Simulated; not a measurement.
## Structure search for Yb2ReS4

These are results of DFT PBE, scalar-relativistic, plane waves, PAW, not measurements. Settings: cutoff 420 eV, Γ-centred meshes spaced at most about 0.3 Å⁻¹, and about 0.25 Å⁻¹ or finer for metals (2π included), Gaussian smearing. Spin is collinear in cells that carry moments; the others ran without spin or lost their moments.

Formation energies are uncorrected and refer to the elements' standard structures at the same level.

Temperature and zero-point effects are left out. Larger cells and other orderings weren't all tried, so the list isn't exhaustive. These runs have no spin–orbit coupling, which can matter for Re. In Cmmm at 22.3 Å³/atom an odd number of electrons in the primitive cell allows no gap without spin; a larger cell or a magnetic state could open one. The reference form of S is held partly by dispersion forces, which this level lacks. The 4f shell of Yb is treated without a Hubbard U. The magnetic state reached may not be the lowest.

Invented guesses were relaxed alike, and ends that match in structure, energy and magnetic state were merged. ΔE counts from the first row. Coordination counts S atoms around Re and Yb (those within 1.25 times the shortest such distance or 1.15 times the sum of covalent radii).

```tsv
#	reached from	type and space group	atoms	Å³/atom	coordination	ΔE (meV/atom)	gap on mesh (eV)	moments
1	Li2MnBr4 type (Cmmm)	Cmmm (No. 65)	7	22.6	Yb 6, Re 6	0	0.00	parallel, 1.3 μB
2	Li2MnBr4 type (Cmmm)	Cmmm (No. 65)	7	22.3	Yb 6, Re 6	13	0.00	none
3	ErTi2Ga4 type (I4/mmm)	I4/mmm (No. 139)	7	22.1	Yb 8, Re 4	305	0.00	parallel, 0.7 μB, with smaller opposite ones on Yb
```

The lowest: Space group Cmmm (No. 65), orthorhombic, a = 7.939 Å, b = 10.671 Å, c = 3.741 Å. Yb has 6 S at 2.69–2.73 Å; Re is surrounded by 6 S at 2.48–2.50 Å; S on a site of symmetry 2mm has 2 Re at 2.48 Å and 2 Yb at 2.69 Å; S on a site of symmetry m2m has 1 Re at 2.50 Å and 4 Yb at 2.73 Å. Its energy over the elements is −1.26 eV/atom. A negative formation energy is needed for stability but isn't enough: competing phases decide. An observed structure of this formula, if there is one, may be missing.

```xyz
7
Lattice="3.9693 -5.3355 0.0000 3.9693 5.3355 0.0000 0.0000 0.0000 3.7408" Properties=species:S:1:pos:R:3 pbc="T T T"
Yb    1.9847   -2.6677    1.8704
Yb    1.9847    2.6677    1.8704
Re    0.0000    0.0000    0.0000
S     6.3062    0.0000    1.8704
S     1.6324    0.0000    1.8704
S     3.9693   -2.8306    0.0000
S     3.9693    2.8306    0.0000
```

The second: Space group Cmmm (No. 65), orthorhombic, a = 7.894 Å, b = 10.556 Å, c = 3.753 Å. Yb has 6 S at 2.67–2.73 Å; Re has 6 S at 2.45–2.52 Å; around S on a site of symmetry 2mm lie 2 Re at 2.45 Å and 2 Yb at 2.67 Å; around S on a site of symmetry m2m lie 1 Re at 2.52 Å and 4 Yb at 2.73 Å. Counting S atoms around Re and Yb, the first and the second both have Yb 6, Re 6. The first is the arrangement of the second with parallel moments up to 1.3 μB. Cells relaxed within their symmetry can be saddle points.

Space group Cmmm (No. 65). a = 7.894 Å, b = 10.556 Å, c = 3.753 Å, α = 90.00°, β = 90.00°, γ = 90.00°
```json
{"atom": "Yb", "site": "4f", "symmetry": "..2/m", "x": "0.2500", "y": "0.7500", "z": "0.5000"}
{"atom": "Re", "site": "2a", "symmetry": "mmm", "x": "0.0000", "y": "0.0000", "z": "0.0000"}
{"atom": "S", "site": "4h", "symmetry": "2mm", "x": "0.8005", "y": "0.0000", "z": "0.5000"}
{"atom": "S", "site": "4i", "symmetry": "m2m", "x": "0.5000", "y": "0.7384", "z": "0.0000"}
```

Some structure types and database cells were kept out of the candidates from the start, so a known form may be missing.
